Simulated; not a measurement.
## Two states of Rb₂NaFeF₆

```
CELL_PARAMETERS angstrom
0.00000 4.28078 4.28078
4.28078 0.00000 4.28078
4.28078 4.28078 0.00000
ATOMIC_POSITIONS crystal
Fe 0.00000 0.00000 0.00000
Na 0.50000 0.50000 0.50000
Rb 0.25000 0.25000 0.25000
Rb 0.75000 0.75000 0.75000
F 0.76981 0.23019 0.23019
F 0.23019 0.76981 0.76981
F 0.23019 0.76981 0.23019
F 0.76981 0.23019 0.76981
F 0.23019 0.23019 0.76981
F 0.76981 0.76981 0.23019
```

Method: PBE; PAW, plane waves to 420 eV, 5×5×5 Γ-centred mesh, fermi-dirac occupations (width 0.1 eV), atoms fixed.

State A: no moments (no spin polarisation). State B: Fe1 up (collinear spin).

**Question.** Which state is lower, and how do they differ?

**Answer.** State B is lower by 155.0 meV an atom at zero smearing; in free energy at this smearing B lies -141.6 meV an atom from A.

```tsv
state	free energy (meV/atom)	largest moment in a small sphere (μB)	net moment (μB/cell)	gap on mesh (eV)	pressure (GPa)	largest force (eV/Å)
A	141.6	0.00	0.00	metal	-3.8	1.06
B	0.0	3.92	5.00	1.65	0.8	0.05
```

Origin: a known structure type with other elements, at an estimated volume, so it need not be a known compound. Caveats: an odd or shifted mesh can miss the band edges, so this level's true gap may be smaller; gaps of Fe, Co and Ni magnets come out low on these datasets; odd electron count without spin polarisation, so a magnetic state may lie lower; the Fermi level lies in a narrow band between gaps, which spin or distortion may split.

Of two timed runs behind this (inputs of 10 atoms), the shorter took 27 s of wall time and the longer 42 s, on 2 threads (processor not recorded). The program was a development build.
